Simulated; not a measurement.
Ga₂AsP as one 8-atom ordering (R3m) on the zincblende lattice at its r2SCAN geometry, run in a PAW code at 3 levels of theory. Values at 0 K without nuclear motion; no magnetic order is allowed, and the phase may be a hypothetical one.

The PBE+SOC input:
```yaml
crystal:
  lattice:
    - [1.9657191453, 1.1349084777, 12.832960598]
    - [-1.9657191453, 1.1349084777, 12.832960598]
    - [0.0, -2.2698169554, 12.832960598]
  atoms:
    - { symbol: P, position: [0.0011311068, 0.0011311068, 0.0011311068] }
    - { symbol: P, position: [0.7489261682, 0.7489261682, 0.7489261682] }
    - { symbol: As, position: [0.4988528919, 0.4988528919, 0.4988528919] }
    - { symbol: As, position: [0.2510575426, 0.2510575426, 0.2510575426] }
    - { symbol: Ga, position: [0.6874755047, 0.6874755047, 0.6874755047] }
    - { symbol: Ga, position: [0.4351848427, 0.4351848427, 0.4351848427] }
    - { symbol: Ga, position: [0.1875436202, 0.1875436202, 0.1875436202] }
    - { symbol: Ga, position: [0.939828323, 0.939828323, 0.939828323] }
kpoints:
  mp_grid: { grid: [8, 8, 8] }
  band_path:
    path:
      - [0.0, 0.0, 0.0]
      - [-0.5, -0.5, -0.5]
      - [-0.5, -0.1718807348, -0.8281192652]
      - [-0.1718807348, 0.1718807348, -0.5]
      - [0.0, 0.0, -0.5]
      - [0.0, 0.3359403674, -0.3359403674]
      - [-0.3359403674, 0.0, -0.6640596326]
      - [-0.5, 0.0, -0.5]
    npoints: 1
hamiltonian:
  xc: pbe
scf:
  occupations: { method: fermi_dirac, width: 0.02 }
  n_extra_bands: 12
magnetization:
  noncollinear: true
  spin_orbit: true
output:
  forces: true
  stress: true
  eigenvalues: true
```

Main results, then, where recorded, the levels near the gap in eV from the Fermi energy (columns number the bands from 0), one row a point of the path (Γ, T, H₂, H₀, L, S₀, S₂, F):
```
Crystal: 8 atoms, lattice volume = 171.775 Å³
Symmetry: 6 space group operations + 6 with time reversal
Magnetic group: BNS 160.66 (UNI 1296)
```
```
Basis set: ecut = 420 eV, 3403 PW (Γ), FFT grids on a1−a3, a2−a3, a3
k-points: 65 of 512 (time reversal used)
SCF converged after 9 iterations
Free energy (F): -26359.282674 eV
Fermi energy:    8.298586 eV
--- Forces (eV/Å), atoms counted from 1 ---
  atom   1  P       0.00000      0.00000      0.02311
  atom   2  P       0.00000      0.00000      0.01432
  atom   3  As      0.00000      0.00000    -0.02625
  atom   4  As      0.00000      0.00000    -0.01818
  atom   5  Ga      0.00000      0.00000    -0.01799
  atom   6  Ga      0.00000      0.00000    -0.04807
  atom   7  Ga      0.00000      0.00000      0.02014
  atom   8  Ga      0.00000      0.00000      0.05293
--- Stress (GPa, compression-positive) ---
        2.581598       0.000000       0.000000
        0.000000       2.581598       0.000000
        0.000000       0.000000       2.692156
  P = ⅓ Tr σ = 2.6185 GPa (26.185 kbar)
```
```tsv
band_82	band_83	band_84	band_85	band_86	band_87	band_88	band_89	band_90	band_91	band_92	band_93	band_94	band_95	band_96	band_97
-1.286	-1.286	-1.088	-1.088	-0.784	-0.784	-0.559	-0.559	-0.455	-0.455	0.437	0.437	0.553	0.553	1.107	1.107
-1.508	-1.508	-1.078	-1.078	-0.933	-0.933	-0.759	-0.759	-0.550	-0.550	0.582	0.582	0.890	0.890	1.230	1.230
-4.303	-4.242	-3.067	-3.059	-2.969	-2.962	-2.772	-2.770	-2.659	-2.656	1.780	1.788	1.895	1.904	2.683	2.699
-4.303	-4.242	-3.067	-3.059	-2.969	-2.962	-2.772	-2.770	-2.659	-2.656	1.780	1.788	1.895	1.904	2.683	2.699
-3.037	-3.037	-2.882	-2.882	-2.761	-2.761	-2.213	-2.213	-1.937	-1.937	0.954	0.954	1.270	1.270	1.578	1.578
-4.284	-4.231	-3.117	-3.112	-2.890	-2.889	-2.844	-2.842	-2.609	-2.607	1.670	1.679	2.217	2.223	2.234	2.238
-4.284	-4.231	-3.117	-3.112	-2.890	-2.889	-2.844	-2.842	-2.609	-2.607	1.670	1.679	2.217	2.223	2.234	2.238
-3.333	-3.333	-2.746	-2.746	-2.622	-2.622	-1.854	-1.854	-1.695	-1.695	0.642	0.642	0.861	0.861	1.031	1.031
```

PBE+SOC gives a direct gap of 0.89 eV at Γ.

r2SCAN. Against the first input these blocks differ (the band path and keys that only write files left aside):
```yaml
hamiltonian:
  xc: r2scan
scf:
  occupations: { method: fixed }
  n_extra_bands: 6
```
(magnetization left out)

```
Basis set: ecut = 500 eV, 4337 PW (Γ), FFT grids on a1−a3, a2−a3, a3
k-points: 65 of 512 (time reversal used)
SCF converged after 8 iterations
Free energy (F): -26412.402323 eV
Fermi energy:    7.530547 eV
--- Forces (eV/Å), atoms counted from 1 ---
  atom   1  P       0.00000      0.00000    -0.00062
  atom   2  P       0.00000      0.00000      0.00046
  atom   3  As      0.00000      0.00000    -0.00097
  atom   4  As      0.00000      0.00000    -0.00136
  atom   5  Ga      0.00000      0.00000      0.00015
  atom   6  Ga      0.00000      0.00000    -0.00138
  atom   7  Ga      0.00000      0.00000      0.00021
  atom   8  Ga      0.00000      0.00000      0.00352
--- Stress (GPa, compression-positive) ---
       -0.047503       0.000000       0.000000
        0.000000      -0.047503       0.000000
        0.000000       0.000000       0.065281
  P = ⅓ Tr σ = -0.0099 GPa (-0.099 kbar)
```
```tsv
band_41	band_42	band_43	band_44	band_45	band_46	band_47	band_48
-0.659	-0.659	-0.139	0.000	0.000	1.453	1.504	2.047
-1.052	-0.468	-0.468	-0.107	-0.107	1.488	1.824	2.203
-3.825	-2.594	-2.495	-2.298	-2.187	2.647	2.769	3.594
-3.825	-2.594	-2.495	-2.298	-2.187	2.647	2.769	3.594
-2.581	-2.375	-2.248	-1.724	-1.445	1.768	2.116	2.484
-3.810	-2.648	-2.418	-2.371	-2.137	2.536	3.101	3.113
-3.810	-2.648	-2.418	-2.371	-2.137	2.536	3.101	3.113
-2.888	-2.278	-2.151	-1.296	-1.242	1.561	1.678	1.860
```

With r2SCAN the gap is 1.45 eV and direct, at Γ. The mean stress is close to zero (-0.01 GPa).

Problem. In the first input these blocks are replaced (the band path and keys that only write files left aside):
```yaml
kpoints:
  mp_grid: { grid: [4, 4, 4] }
hamiltonian:
  xc: hse06
scf:
  occupations: { method: fixed }
  n_extra_bands: 6
```
(magnetization left out)
What comes out?

Solution.
```
Basis set: ecut = 420 eV, 3403 PW (Γ), FFT grids on a1−a3, a2−a3, a3
k-points: 13 of 64 (time reversal used)
Exchange kernel: α = 0.2500, screened, ω = 0.2079 Å⁻¹, Wigner–Seitz truncation, v(0) = 1034.4423 eV·Å³, q-mesh 4×4×4
hybrid outer 1: dexx = +4.219e-2 eV, tail = 1.94e-4 eV
hybrid outer 2: dexx = +6.026e-6 eV, tail = 1.19e-7 eV, Δε = 3.46e-3 eV, ΔF = 7.53e-3 eV/Å
hybrid outer 3: dexx = +3.499e-9 eV, tail = 7.29e-9 eV, Δε = 9.71e-5 eV, ΔF = 7.28e-5 eV/Å
hybrid SCF converged: 3 outer / 19 inner (+5 warm-up)
Free energy (F): -26364.080475 eV
Fermi energy:    7.337417 eV
--- Forces (eV/Å), atoms counted from 1 ---
  atom   1  P       0.00000      0.00000      0.00816
  atom   2  P       0.00000      0.00000    -0.00435
  atom   3  As      0.00000      0.00000    -0.01632
  atom   4  As      0.00000      0.00000    -0.00318
  atom   5  Ga      0.00000      0.00000    -0.00211
  atom   6  Ga      0.00000      0.00000      0.00162
  atom   7  Ga      0.00000      0.00000      0.00885
  atom   8  Ga      0.00000      0.00000      0.00733
--- Stress (GPa, compression-positive) ---
        1.113952       0.000000       0.000000
        0.000000       1.113952       0.000000
        0.000000       0.000000       0.230276
  P = ⅓ Tr σ = 0.8194 GPa (8.194 kbar)
```
```tsv
band_41	band_42	band_43	band_44	band_45	band_46	band_47	band_48
-0.682	-0.682	-0.120	0.000	0.000	1.901	1.937	2.524
-1.102	-0.491	-0.491	-0.105	-0.105	1.943	2.276	2.677
-4.008	-2.707	-2.587	-2.384	-2.256	3.073	3.186	4.062
-4.008	-2.707	-2.587	-2.384	-2.256	3.073	3.186	4.062
-2.701	-2.459	-2.306	-1.800	-1.500	2.178	2.498	2.935
-3.992	-2.759	-2.516	-2.451	-2.207	2.954	3.540	3.550
-3.992	-2.759	-2.516	-2.451	-2.207	2.954	3.540	3.550
-3.006	-2.383	-2.245	-1.328	-1.291	1.994	2.032	2.286
```
With HSE06 the gap is 1.90 eV and direct, at Γ. The mean pressure at these positions is +0.8 GPa, compression counted positive. (The program warns that its thresholds are loose for a hybrid's stress.)

Small level splittings and stresses of the hybrids carry the error of their coarser meshes.

Totals of different functionals, or with and without spin-orbit coupling, can't be compared.

Only the levels marked +SOC include spin-orbit coupling.

Timing: 6 timed runs behind this (inputs of 8 atoms) needed 24 s to 4.3 min of wall time each (median 1.7 min), on 4 threads of Arm Neoverse V1. Among them: PBE band structure, 24 s; r2SCAN single point, 36 s; r2SCAN relaxation, 98 s; PBE relaxation, 1.8 min; HSE06 single point, 4.3 min. Launch command: `dft run input.yaml --threads 4 --pin off --max-ram 6451MiB --backend cpu --events-out ev --progress --plain --runs-dir out`. This isn't a like-for-like benchmark. The hosts were shared, so the times are rough. The program was a development build.
